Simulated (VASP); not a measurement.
# C: molecular dynamics at constant pressure, by LANGEVIN_GAMMA_L and PMASS

C, P6_3/mmc (no. 194), 240 atoms in the cell. PBE with D3(BJ), molecular dynamics; PAW potentials C (PBE set).

| LANGEVIN_GAMMA_L | PMASS | Mean volume (Å³/atom) | Mean temperature of atoms and cell together (K) | Standard error of the mean temperature (K) | Relative fluctuation of the kinetic energy | Canonical value of that fluctuation | Time (s) |
|---|---|---|---|---|---|---|---|
| 5 | 5 | 8.962 | 503 | 2.7 | 0.055 | 0.053 | 177 |
| 5 | 100 | 8.967 | 500 | 2.3 | 0.053 | 0.053 | 162 |
| 5 | 1000 | 8.967 | 502 | 1.7 | 0.055 | 0.053 | 111 |
| 5 | 10000 | 8.982 | 502 | 1.6 | 0.055 | 0.053 | 94 |
| 1 | 500 | 8.954 | 499 | 1.6 | 0.054 | 0.053 | 105 |
| 50 | 500 | 8.974 | 501 | 2.0 | 0.055 | 0.053 | 104 |

Limits: the forces come from a machine-learned force field (ML_FF) trained on 36 atoms, 2x2x2 mesh in a run that isn't shown, not from a calculation at each step.

## Input of the first row

INCAR:
```
IBRION = 0
ISIF = 3
ISYM = 0
LANGEVIN_GAMMA = 5
LANGEVIN_GAMMA_L = 5
MDALGO = 3
ML_LMLFF = True
ML_MODE = run
ML_OUTBLOCK = 10
NSW = 20000
PMASS = 5
POTIM = 1.0
RANDOM_SEED = 174355 0 0
TEBEG = 500
TEEND = 500
```

KPOINTS:
```
k-points
0
Gamma
  1 1 1
```

POSCAR:
```
C
1.0
   12.3050000000      0.0000000000      0.0000000000
    0.0000000000     12.7877311122      0.0000000000
    0.0000000000      0.0000000000     13.4160000000
C
240
Direct
    0.0000000000      0.0000000000      0.1250000000
    0.0000000000      0.0000000000      0.6250000000
    0.0000000000      0.3333333333      0.1250000000
    0.0000000000      0.3333333333      0.6250000000
    0.0000000000      0.6666666667      0.1250000000
    0.0000000000      0.6666666667      0.6250000000
    0.2000000000      0.0000000000      0.1250000000
    0.2000000000      0.0000000000      0.6250000000
    0.2000000000      0.3333333333      0.1250000000
    0.2000000000      0.3333333333      0.6250000000
    0.2000000000      0.6666666667      0.1250000000
    0.2000000000      0.6666666667      0.6250000000
    0.4000000000      0.0000000000      0.1250000000
    0.4000000000      0.0000000000      0.6250000000
    0.4000000000      0.3333333333      0.1250000000
    0.4000000000      0.3333333333      0.6250000000
    0.4000000000      0.6666666667      0.1250000000
    0.4000000000      0.6666666667      0.6250000000
    0.6000000000      0.0000000000      0.1250000000
    0.6000000000      0.0000000000      0.6250000000
    0.6000000000      0.3333333333      0.1250000000
    0.6000000000      0.3333333333      0.6250000000
    0.6000000000      0.6666666667      0.1250000000
    0.6000000000      0.6666666667      0.6250000000
    0.8000000000      0.0000000000      0.1250000000
    0.8000000000      0.0000000000      0.6250000000
    0.8000000000      0.3333333333      0.1250000000
    0.8000000000      0.3333333333      0.6250000000
    0.8000000000      0.6666666667      0.1250000000
    0.8000000000      0.6666666667      0.6250000000
    0.1000000000      0.1666666667      0.1250000000
    0.1000000000      0.1666666667      0.6250000000
    0.1000000000      0.5000000000      0.1250000000
    0.1000000000      0.5000000000      0.6250000000
    0.1000000000      0.8333333333      0.1250000000
    0.1000000000      0.8333333333      0.6250000000
    0.3000000000      0.1666666667      0.1250000000
    0.3000000000      0.1666666667      0.6250000000
    0.3000000000      0.5000000000      0.1250000000
    0.3000000000      0.5000000000      0.6250000000
    0.3000000000      0.8333333333      0.1250000000
    0.3000000000      0.8333333333      0.6250000000
    0.5000000000      0.1666666667      0.1250000000
    0.5000000000      0.1666666667      0.6250000000
    0.5000000000      0.5000000000      0.1250000000
    0.5000000000      0.5000000000      0.6250000000
    0.5000000000      0.8333333333      0.1250000000
    0.5000000000      0.8333333333      0.6250000000
    0.7000000000      0.1666666667      0.1250000000
    0.7000000000      0.1666666667      0.6250000000
    0.7000000000      0.5000000000      0.1250000000
    0.7000000000      0.5000000000      0.6250000000
    0.7000000000      0.8333333333      0.1250000000
    0.7000000000      0.8333333333      0.6250000000
    0.9000000000      0.1666666667      0.1250000000
    0.9000000000      0.1666666667      0.6250000000
    0.9000000000      0.5000000000      0.1250000000
    0.9000000000      0.5000000000      0.6250000000
    0.9000000000      0.8333333333      0.1250000000
    0.9000000000      0.8333333333      0.6250000000
    0.0000000000      0.0000000000      0.3750000000
    0.0000000000      0.0000000000      0.8750000000
    0.0000000000      0.3333333333      0.3750000000
    0.0000000000      0.3333333333      0.8750000000
    0.0000000000      0.6666666667      0.3750000000
    0.0000000000      0.6666666667      0.8750000000
    0.2000000000      0.0000000000      0.3750000000
    0.2000000000      0.0000000000      0.8750000000
    0.2000000000      0.3333333333      0.3750000000
[... 119 lines left out ...]
    0.3000000000      0.3888888889      0.3750000000
    0.3000000000      0.3888888889      0.8750000000
    0.3000000000      0.7222222222      0.3750000000
    0.3000000000      0.7222222222      0.8750000000
    0.5000000000      0.0555555555      0.3750000000
    0.5000000000      0.0555555555      0.8750000000
    0.5000000000      0.3888888889      0.3750000000
    0.5000000000      0.3888888889      0.8750000000
    0.5000000000      0.7222222222      0.3750000000
    0.5000000000      0.7222222222      0.8750000000
    0.7000000000      0.0555555555      0.3750000000
    0.7000000000      0.0555555555      0.8750000000
    0.7000000000      0.3888888889      0.3750000000
    0.7000000000      0.3888888889      0.8750000000
    0.7000000000      0.7222222222      0.3750000000
    0.7000000000      0.7222222222      0.8750000000
    0.9000000000      0.0555555555      0.3750000000
    0.9000000000      0.0555555555      0.8750000000
    0.9000000000      0.3888888889      0.3750000000
    0.9000000000      0.3888888889      0.8750000000
    0.9000000000      0.7222222222      0.3750000000
    0.9000000000      0.7222222222      0.8750000000
    0.0000000000      0.2222222222      0.3750000000
    0.0000000000      0.2222222222      0.8750000000
    0.0000000000      0.5555555555      0.3750000000
    0.0000000000      0.5555555555      0.8750000000
    0.0000000000      0.8888888889      0.3750000000
    0.0000000000      0.8888888889      0.8750000000
    0.2000000000      0.2222222222      0.3750000000
    0.2000000000      0.2222222222      0.8750000000
    0.2000000000      0.5555555555      0.3750000000
    0.2000000000      0.5555555555      0.8750000000
    0.2000000000      0.8888888889      0.3750000000
    0.2000000000      0.8888888889      0.8750000000
    0.4000000000      0.2222222222      0.3750000000
    0.4000000000      0.2222222222      0.8750000000
    0.4000000000      0.5555555555      0.3750000000
    0.4000000000      0.5555555555      0.8750000000
    0.4000000000      0.8888888889      0.3750000000
    0.4000000000      0.8888888889      0.8750000000
    0.6000000000      0.2222222222      0.3750000000
    0.6000000000      0.2222222222      0.8750000000
    0.6000000000      0.5555555555      0.3750000000
    0.6000000000      0.5555555555      0.8750000000
    0.6000000000      0.8888888889      0.3750000000
    0.6000000000      0.8888888889      0.8750000000
    0.8000000000      0.2222222222      0.3750000000
    0.8000000000      0.2222222222      0.8750000000
    0.8000000000      0.5555555555      0.3750000000
    0.8000000000      0.5555555555      0.8750000000
    0.8000000000      0.8888888889      0.3750000000
    0.8000000000      0.8888888889      0.8750000000
```

Commands:
```
cat potpaw_PBE.64/C/POTCAR > POTCAR
cp ../ML_FF ML_FF
mpirun -np 8 vasp_std > vasp.out
```

Changes of the last row against the first:
```
- LANGEVIN_GAMMA_L = 5
- PMASS = 5
+ LANGEVIN_GAMMA_L = 50
+ PMASS = 500
```

VASP 6.6.1 took 177 s on 8 cores (Intel Xeon 6975P-C (Granite Rapids)), a shared host.
